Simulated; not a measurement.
A single-point calculation of InSb built on the wurtzite prototype with a plane-wave code, at the level HSE06. The cell was relaxed with r2SCAN and then strained (isotropic +2.0 % on every length), with the atoms relaxed again with r2SCAN; k points keep the names of the unstrained zone.

Input file:
```yaml
crystal:
  lattice:
    - [4.7172099495, 0.0, 0.0]
    - [-2.3586049748, 4.0852236512, 0.0]
    - [0.0, 0.0, 7.7622709406]
  atoms:
    - { symbol: In, position: [0.3333333333, 0.6666666667, 0.0004896616] }
    - { symbol: In, position: [0.6666666667, 0.3333333333, 0.5004896616] }
    - { symbol: Sb, position: [0.3333333333, 0.6666666667, 0.3745103384] }
    - { symbol: Sb, position: [0.6666666667, 0.3333333333, 0.8745103384] }
kpoints:
  mp_grid: { grid: [6, 6, 2] }
  band_path:
    path:
      - [0.0, 0.0, 0.0]
      - [0.5, 0.0, 0.0]
      - [0.3333333333, 0.3333333333, 0.0]
      - [0.0, 0.0, 0.5]
      - [0.5, 0.0, 0.5]
      - [0.3333333333, 0.3333333333, 0.5]
      - [0.0, 0.0, -0.046712]
    npoints: 1
hamiltonian:
  xc: hse06
scf:
  occupations: { method: fermi_dirac, width: 0.02 }
  n_extra_bands: 5
output:
  forces: true
  stress: true
  eigenvalues: true
```

It took 90 s on 1 × NVIDIA H100 80GB HBM3 with 2 threads of AMD EPYC 7R13 Processor (Zen 3), on a shared host, load about 0.6 per core; peak host memory 3 GiB.

What the program printed (shortened):
```
Functional definition: HSE06
Crystal: 4 atoms, lattice volume = 149.586 Å³
Basis set: ecut = 420 eV, 2899 PW (Γ)
Bands: 33, of which v1, the nominal top of the filled ones, is band 28 counted from 1 (27 counted from 0)
Symmetry: 12 space group operations
Space group: P63mc (ITA 186)
k-points: 14 of 72
Exchange kernel: α = 0.2500, screened, ω = 0.2079 Å⁻¹, Wigner–Seitz truncation, v(0) = 1041.8171 eV·Å³, q-mesh 6×6×2
preconditioner: auto → none  [σ=0.020 eV  ℏωp=18.2 eV]
hybrid outer 1: dexx = +1.642e-2 eV, tail = 6.55e-5 eV
hybrid outer 2: dexx = +8.523e-7 eV, tail = 1.19e-8 eV, Δε = 1.28e-3 eV, ΔF = 1.17e-3 eV/Å
NSCF: frozen V_eff on 7 k-points
hybrid SCF converged: 2 outer / 13 inner (+8 warm-up)
Free energy (F): -24181.689940 eV
Internal energy: -24181.689135 eV  (E = F + TS)
E sigma→0 (E₀):  -24181.689537 eV
Entropy (-TS):   -0.000806 eV (-0.201 meV/atom)
Fermi energy:    5.976278 eV
--- Forces (eV/Å), atoms counted from 1 ---
  atom   1  In      0.00000      0.00000      0.01517
  atom   2  In      0.00000      0.00000      0.01517
  atom   3  Sb      0.00000      0.00000    -0.01518
  atom   4  Sb      0.00000      0.00000    -0.01518
--- Stress (GPa, compression-positive) ---
       -2.231256       0.000000       0.000000
        0.000000      -2.231256       0.000000
        0.000000       0.000000      -2.426650
  P = ⅓ Tr σ = -2.2964 GPa (-22.964 kbar)
```

Levels at the listed points, from bands.tsv (eV from the Fermi energy, bands near the gap, counted from 0):
```tsv
# k_distance	band_23	band_24	band_25	band_26	band_27	band_28	band_29	band_30	band_31
# fermi_ev = 5.976269
# [0, 0, 0] at k_distance = 0.000000
# [0.5, 0, 0] at k_distance = 0.769014
# [0.3333333333, 0.3333333333, 0] at k_distance = 1.213004
# [0, 0, 0.5] at k_distance = 2.188869
# [0.5, 0, 0.5] at k_distance = 2.957882
# [0.3333333333, 0.3333333333, 0.5] at k_distance = 3.401873
# [0, 0, -0.046712] at k_distance = 4.394016
# levels_relative_to = fermi_ev
0.000	-1.037	-1.037	-0.213	-0.089	0.000	0.000	0.694	3.401	3.401
0.769	-5.197	-3.230	-2.201	-1.820	-1.019	1.648	2.031	3.779	4.371
1.213	-5.659	-3.488	-2.388	-2.388	-2.190	2.698	3.950	3.950	5.429
2.189	-3.780	-0.587	-0.587	-0.587	-0.587	1.224	1.224	4.090	4.090
2.958	-5.866	-1.791	-1.791	-1.695	-1.695	1.411	1.411	3.064	3.064
3.402	-5.937	-2.946	-2.946	-1.442	-1.442	2.018	2.018	4.590	4.590
4.394	-1.033	-1.033	-0.495	-0.008	-0.008	0.182	0.699	3.408	3.408
```
In order the rows are Γ, M, K, A, L, H, Γ–A (0.09).

With HSE06 the gap closes, the bands meeting at Γ. (A hybrid can keep a metallic filling that it started from; no other start was tried.) The mean pressure is -2.3 GPa (compression positive), so HSE06 would shrink the cell's volume. (The program warns that its thresholds are loose for a hybrid's stress.)

Spin-unpolarised throughout. Whether this structure exists isn't addressed.

No spin-orbit coupling is included; it can move band edges with weight on the heavy atoms by tenths of an eV.

The meshes of the hybrids are coarse, so their gaps aren't converged to the digits shown.
